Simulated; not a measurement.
Level of theory: DFT PBE, scalar-relativistic, plane waves, PAW. Cutoff 420 eV, Γ-centred meshes of about 0.25 Å⁻¹ or finer for metals and 0.3 Å⁻¹ for insulators (2π included), Gaussian smearing. No spin polarisation.

Temperature and zero-point effects are left out.

Two forms of BaZr2O5 were relaxed alike.

A.

```cif
data_structure
_symmetry_space_group_name_H-M 'Cmcm'
_symmetry_Int_Tables_number 63
_cell_length_a 3.8473
_cell_length_b 12.1201
_cell_length_c 11.7382
_cell_angle_alpha 90.000
_cell_angle_beta 90.000
_cell_angle_gamma 90.000
_cell_volume 547.34
loop_
_atom_site_label
_atom_site_type_symbol
_atom_site_symmetry_multiplicity
_atom_site_Wyckoff_symbol
_atom_site_fract_x
_atom_site_fract_y
_atom_site_fract_z
_atom_site_occupancy
Ba1 Ba 4 c 0.50000 0.30466 0.75000 1
Zr1 Zr 8 f 0.00000 0.11211 0.57221 1
O1 O 8 f 0.50000 0.45179 0.59700 1
O2 O 8 f 0.50000 0.17467 0.94131 1
O3 O 4 c 0.50000 0.33863 0.25000 1
```

B.

```cif
data_structure
_symmetry_space_group_name_H-M 'P4/mmm'
_symmetry_Int_Tables_number 123
_cell_length_a 3.9751
_cell_length_b 3.9751
_cell_length_c 8.9622
_cell_angle_alpha 90.000
_cell_angle_beta 90.000
_cell_angle_gamma 90.000
_cell_volume 141.61
loop_
_atom_site_label
_atom_site_type_symbol
_atom_site_symmetry_multiplicity
_atom_site_Wyckoff_symbol
_atom_site_fract_x
_atom_site_fract_y
_atom_site_fract_z
_atom_site_occupancy
Ba1 Ba 1 a 0.00000 0.00000 0.00000 1
Zr1 Zr 2 h 0.50000 0.50000 0.28145 1
O1 O 4 i 0.00000 0.50000 0.20579 1
O2 O 1 d 0.50000 0.50000 0.50000 1
```

Task: Which form is favoured at zero pressure, and by what margin per atom?

Result: B is lower, by 10 meV/atom. A has space group Cmcm (No. 63), 17.1 Å³/atom and a gap of 4.06 eV on its mesh; B has space group P4/mmm (No. 123), 17.7 Å³/atom and a gap of 1.68 eV. Counting O atoms around Ba and Zr (those within 1.25 times the shortest such distance or 1.15 times the sum of covalent radii, 1.27 where that leaves under three), A has Ba 6, Zr 5 and B has Ba 8, Zr 5. The lower one is the more open, so pressure narrows the difference. Both come from trial cells of a structure search, whose lowest cell (I4_1/amd, 14.7 Å³/atom) lies 83 meV/atom below the lower of the two.

Kohn–Sham gaps at this level usually fall short of measured ones. With atoms moved at random, B came back. A had no clear such test and can be a saddle point. Some structure types and database cells were kept out of the candidates from the start, so a known form may be missing.

Timing: 3 of the runs behind this (PBE cell relaxation; inputs of 8 to 16 atoms) took 90 s to 19 min of wall time each, on one thread of Arm Neoverse V2. Launch command: `dft run input.yaml --threads 1 --pin off --max-ram 2560MiB --backend cpu --events-out ev --progress --plain --runs-dir out`. The hosts were shared with other jobs. The program was a development build.
